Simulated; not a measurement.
The cell is BiSCl (Janus 2H monolayer); cell and atoms were relaxed with r2SCAN. In-plane lattice: a = 3.916 Å, b = 3.916 Å, γ = 120.0°; thickness between the outer nuclei 3.44 Å. Around Bi lie 3 S at 2.73 Å and 3 Cl at 2.96 Å; around S lie 3 Bi at 2.73 Å; around Cl lie 3 Bi at 2.96 Å.

The questions ask for values computed with a PAW code on this geometry. All values are calculated for a non-magnetic cell, which may be hypothetical.

Given (12×12×1 mesh): r2SCAN gives an indirect gap of 2.54 eV, from K–Γ (0.62 of the way from K) to M; the least direct gap is 2.98 eV at Γ–M (0.50 of the way from Γ).

(1) What does r2SCANh give for the gap (6×6×1 mesh)?

(2) What does HSE06+SOC give for the gap (6×6×1 mesh)?

(3) Estimate the gap with PBE0 on 6×6×1.

(4) How does the gap change from r2SCAN to Hartree-Fock (6×6×1)?

(5) Roughly how does the cost of the HSE06+SOC run (6×6×1) compare with r2SCAN's (12×12×1)?

## Answers

(1) r2SCANh gives an indirect gap of 3.04 eV, from K–Γ (0.62 of the way from K) to M; the least direct gap is 3.50 eV at Γ–M (0.50 of the way from Γ). The gap differs by +0.50 eV from r2SCAN's.

(2) The HSE06+SOC gap is indirect, 2.38 eV (K–Γ (0.62 of the way from K) to Γ), below the direct gap of 2.73 eV at K–Γ (0.62 of the way from K). Spin-orbit coupling itself accounts for -0.58 eV. The gap differs by -0.16 eV from r2SCAN's.

(3) With PBE0 the valence top lies at K–Γ (0.62 of the way from K) and the conduction bottom at M, 3.64 eV higher; the smallest vertical gap, at Γ–M (0.50 of the way from Γ), is 4.12 eV. The gap differs by +1.10 eV from r2SCAN's.

(4) Hartree-Fock gives an indirect gap of 8.17 eV, from K–Γ (0.62 of the way from K) to M; the least direct gap is 8.75 eV at Γ–M (0.50 of the way from Γ). The gap differs by +5.63 eV from r2SCAN's.

(5) About 50 times as much (50 core-minutes against 60 core-seconds, on 4 threads of Arm Neoverse V1 (shared host)).

Only the levels marked +SOC include spin-orbit coupling.

Where an edge lies off the special points, it is a point of the mesh or the k point where a search put PBE's edge or least direct gap, reused for the other functionals, whose own edges may lie a little apart.

The meshes of the hybrids are coarse, so their gaps aren't converged to the digits shown.

For some runs the program warns that the potential is rough where the density is thin, which bears on empty states near the vacuum.
